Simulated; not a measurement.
Computed properties of Al2GaSb3 (ordering on zincblende)

All numbers come from an electronic-structure code. Note: simulated data, non-magnetic, for a generated structure that need not be the stable one.

Structure: Al2GaSb3, ordered on the zincblende lattice (P3m1) with 6 atoms a cell, at its r2SCAN minimum. It is trigonal, P3m1 (No. 156); conventional cell a = 4.361 Å, c = 10.661 Å, 29.26 Å³ an atom. Al has 4 Sb at 2.67 Å; Al has 4 Sb at 2.67–2.68 Å; Ga has 4 Sb at 2.66–2.67 Å; Sb has 4 Al at 2.67–2.68 Å; Sb has 1 Ga at 2.66 Å and 3 Al at 2.67 Å; Sb has 3 Ga at 2.67 Å and 1 Al at 2.67 Å.

```cif
data_structure
_symmetry_space_group_name_H-M 'P3m1'
_symmetry_Int_Tables_number 156
_cell_length_a 4.3609
_cell_length_b 4.3609
_cell_length_c 10.6609
_cell_angle_alpha 90.000
_cell_angle_beta 90.000
_cell_angle_gamma 120.000
_cell_volume 175.58
loop_
_atom_site_label
_atom_site_type_symbol
_atom_site_symmetry_multiplicity
_atom_site_Wyckoff_symbol
_atom_site_fract_x
_atom_site_fract_y
_atom_site_fract_z
_atom_site_occupancy
Al1 Al 1 a 0.00000 0.00000 0.00037 1
Al2 Al 1 c 0.66667 0.33333 0.66567 1
Ga1 Ga 1 b 0.33333 0.66667 0.33354 1
Sb1 Sb 1 c 0.66667 0.33333 0.91672 1
Sb2 Sb 1 b 0.33333 0.66667 0.58271 1
Sb3 Sb 1 a 0.00000 0.00000 0.25098 1
```

Relaxed lattice by functional, symmetry kept:
```json
{"functional": "PBE", "k mesh": "6×6×2", "a (Å)": "4.401", "c (Å)": "10.755", "volume (Å³/atom)": "30.07"}
{"functional": "r2SCAN", "k mesh": "6×6×2", "a (Å)": "4.361", "c (Å)": "10.661", "volume (Å³/atom)": "29.26"}
```

On this one geometry the levels give:
```
  level   k mesh  gap (eV)      kind                   edges  least direct gap (eV)        rough cost
    PBE  12×12×4      0.51    direct                       Γ                   0.51   27 core-seconds
PBE+SOC  12×12×4      0.31  indirect  Γ → (-0.005, 0.003, 0)                   0.31  110 core-seconds
 r2SCAN  12×12×4      0.87  indirect  (-0.005, 0.003, 0) → Γ                   0.87   30 core-seconds
  HSE06    6×6×2      1.20    direct                       Γ                   1.20    5 core-minutes
   PBE0    6×6×2      1.79  indirect  (-0.005, 0.003, 0) → Γ                   1.79    5 core-minutes
```
PBE, PBE+SOC: smearing of 0.02 eV; the others have fixed occupations.
Wave cutoffs: 420 eV, 500 eV (r2SCAN).
Points off the special ones are mesh points or PBE's searched band edges, reused at the other levels.
Costs come from shared machines and give only the order; PBE's includes the band path. The runs had 4 threads of AMD EPYC 9R45 96-Core Processor (Zen 5), on a shared host.

HSE06 gives a direct gap of 1.20 eV at Γ. Spin-orbit coupling changes the PBE gap by -0.206 eV, to 0.31 eV.

r2SCAN covers 52 % of the step from PBE to HSE06, while HSE06 needs about 8 times r2SCAN's rough cost (on a coarser mesh). Spin-orbit coupling moves the least or the direct gap by up to 0.21 eV, so it has to be included where a tenth of an eV counts. Direct and least gap lie within 0.04 eV at some levels, so the kind of gap isn't settled.

r2SCAN (ground state on 6×6×2): The clamped-ion dielectric constant comes out as 11.86 along x and y, 11.58 along z. Born charges, averaged over directions: Al +1.78 to +1.84, Ga +1.85, Sb -1.91 to -1.73 e.

Only the levels marked +SOC include spin-orbit coupling.

Coordinates of k points refer to the reciprocal vectors of the primitive cell of the runs.
